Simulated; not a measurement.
The cell is an ordered 4-atom cell of Zn2SeS on the zincblende lattice (P-4m2); cell and atoms were relaxed with r2SCAN. It is tetragonal, P-4m2 (No. 115); conventional cell a = 3.909 Å, c = 5.523 Å, 21.10 Å³ an atom. S has 4 Zn at 2.35 Å; Zn has 2 S at 2.35 Å and 2 Se at 2.43 Å; Se has 4 Zn at 2.43 Å.

```
S Zn Se
1.0
     3.90907    0.00000    0.00000
     0.00000    3.90907    0.00000
     0.00000    0.00000    5.52266
S Zn Se
1 2 1
Cartesian
  0.0000 0.0000 0.0000
  0.0000 1.9545 4.2133
  1.9545 0.0000 1.3093
  1.9545 1.9545 2.7613
```

4 runs of a PAW code on this cell differ in the functional (and in the settings that go with it). Levels are in eV from each run's valence top; v1 is the last filled band, c1 the first empty one.

Run A, mean stress 0.0 GPa (compression positive):

| point | v4 | v3 | v2 | v1 | c1 | c2 |
| --- | --- | --- | --- | --- | --- | --- |
| Γ | -2.38 | -0.06 | 0.00 | 0.00 | 2.17 | 3.51 |
| X | -2.66 | -2.60 | -1.35 | -0.62 | 4.70 | 5.21 |
| M | -2.54 | -2.31 | -2.31 | -2.11 | 3.22 | 3.70 |
| Z | -1.68 | -1.68 | -0.98 | -0.98 | 4.38 | 4.45 |

Run B, mean stress +1.5 GPa (compression positive):

| point | v4 | v3 | v2 | v1 | c1 | c2 |
| --- | --- | --- | --- | --- | --- | --- |
| Γ | -2.48 | -0.07 | 0.00 | 0.00 | 2.77 | 4.09 |
| X | -2.82 | -2.68 | -1.44 | -0.61 | 5.46 | 5.93 |
| M | -2.65 | -2.38 | -2.38 | -2.15 | 3.80 | 4.26 |
| Z | -1.79 | -1.79 | -0.99 | -0.99 | 5.07 | 5.16 |

Run C, mean stress +1.3 GPa (compression positive):

| point | v4 | v3 | v2 | v1 | c1 | c2 |
| --- | --- | --- | --- | --- | --- | --- |
| Γ | -2.51 | -0.06 | 0.00 | 0.00 | 3.43 | 4.78 |
| X | -2.87 | -2.73 | -1.47 | -0.62 | 6.18 | 6.65 |
| M | -2.69 | -2.41 | -2.41 | -2.17 | 4.48 | 4.94 |
| Z | -1.82 | -1.82 | -1.01 | -1.01 | 5.77 | 5.87 |

Run D, mean stress +2.2 GPa (compression positive):

| point | v4 | v3 | v2 | v1 | c1 | c2 |
| --- | --- | --- | --- | --- | --- | --- |
| Γ | -2.32 | -0.06 | 0.00 | 0.00 | 1.62 | 3.16 |
| X | -2.61 | -2.56 | -1.32 | -0.61 | 4.20 | 4.66 |
| M | -2.48 | -2.26 | -2.26 | -2.06 | 2.89 | 3.35 |
| Z | -1.64 | -1.64 | -0.96 | -0.96 | 3.92 | 4.03 |

Problem. Match the runs to PBE, r2SCAN, HSE06, PBE0.

Solution. A is r2SCAN, B is HSE06, C is PBE0, D is PBE. In order of the gap: PBE 1.62, r2SCAN 2.17, HSE06 2.77, PBE0 3.43 eV. The stress vanishes for r2SCAN, which relaxed the cell.

The cell comes from a prototype generator: it can be a known phase or a hypothetical one. Spin polarisation is off.

The runs are scalar-relativistic, without spin-orbit coupling.

The stress of a hybrid is loosely converged in these runs.

The meshes of the hybrids are coarse, so their gaps aren't converged to the digits shown.

Wall-clock times with 4 atoms in the input: PBE band structure, 12 s; r2SCAN single point, 17 s; PBE relaxation, 23 s; r2SCAN relaxation, 34 s; PBE0 single point, 91 s; HSE06 single point, 91 s. They ran on 2 threads of Arm Neoverse V1. Launch command: `dft run input.yaml --threads 2 --pin off --max-ram 2211MiB --backend cpu --events-out ev --progress --plain --runs-dir out`. The times give a sense of scale, and aren't a controlled comparison. The hosts were shared, so the times are rough. The program was a development build.
